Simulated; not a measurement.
All numbers below come from DFT PBE, scalar-relativistic, plane waves, PAW. Settings: cutoff 420 eV, Γ-centred meshes spaced at most about 0.3 Å⁻¹, and about 0.25 Å⁻¹ or finer for metals (2π included), Gaussian smearing. No spin polarisation.

These are static total energies at zero pressure.

Question: Order these relaxed structures of Lu3Au by energy, lowest first, with the energy over the lowest of them.
A.

```cif
data_structure
_symmetry_space_group_name_H-M 'Pm-3n'
_symmetry_Int_Tables_number 223
_cell_length_a 5.8296
_cell_length_b 5.8296
_cell_length_c 5.8296
_cell_angle_alpha 90.000
_cell_angle_beta 90.000
_cell_angle_gamma 90.000
_cell_volume 198.11
loop_
_atom_site_label
_atom_site_type_symbol
_atom_site_symmetry_multiplicity
_atom_site_Wyckoff_symbol
_atom_site_fract_x
_atom_site_fract_y
_atom_site_fract_z
_atom_site_occupancy
Lu1 Lu 6 c 0.25000 0.00000 0.50000 1
Au1 Au 2 a 0.00000 0.00000 0.00000 1
```

B.

```cif
data_structure
_symmetry_space_group_name_H-M 'Fm-3m'
_symmetry_Int_Tables_number 225
_cell_length_a 7.3421
_cell_length_b 7.3421
_cell_length_c 7.3421
_cell_angle_alpha 90.000
_cell_angle_beta 90.000
_cell_angle_gamma 90.000
_cell_volume 395.79
loop_
_atom_site_label
_atom_site_type_symbol
_atom_site_symmetry_multiplicity
_atom_site_Wyckoff_symbol
_atom_site_fract_x
_atom_site_fract_y
_atom_site_fract_z
_atom_site_occupancy
Lu1 Lu 8 c 0.25000 0.75000 0.75000 1
Lu2 Lu 4 b 0.50000 0.00000 0.00000 1
Au1 Au 4 a 0.00000 0.00000 0.00000 1
```

C.

```cif
data_structure
_symmetry_space_group_name_H-M 'Im-3m'
_symmetry_Int_Tables_number 229
_cell_length_a 6.0505
_cell_length_b 6.0505
_cell_length_c 6.0505
_cell_angle_alpha 90.000
_cell_angle_beta 90.000
_cell_angle_gamma 90.000
_cell_volume 221.50
loop_
_atom_site_label
_atom_site_type_symbol
_atom_site_symmetry_multiplicity
_atom_site_Wyckoff_symbol
_atom_site_fract_x
_atom_site_fract_y
_atom_site_fract_z
_atom_site_occupancy
Lu1 Lu 6 b 0.50000 0.00000 0.00000 1
Au1 Au 2 a 0.00000 0.00000 0.00000 1
```

Answer: A (0 meV/atom), B (72 meV/atom), C (536 meV/atom). Forms: A A15 type, Pm-3n; B BiF3 (D0_3) type, Fm-3m; C Im-3m. Counting all near atoms (those within 1.25 times the shortest distance at each site; a plus sign parts nearer from farther groups): A has Lu 2+12, Au 12; B has Lu 8+6, Au 8+6; C has Lu 6, Au 6. All come from invented guesses.

Spin–orbit coupling, which can matter for Au, is left out. Cells relaxed within their symmetry can be saddle points. Some candidate types were left out of the draw beforehand, so a known form may be missing.
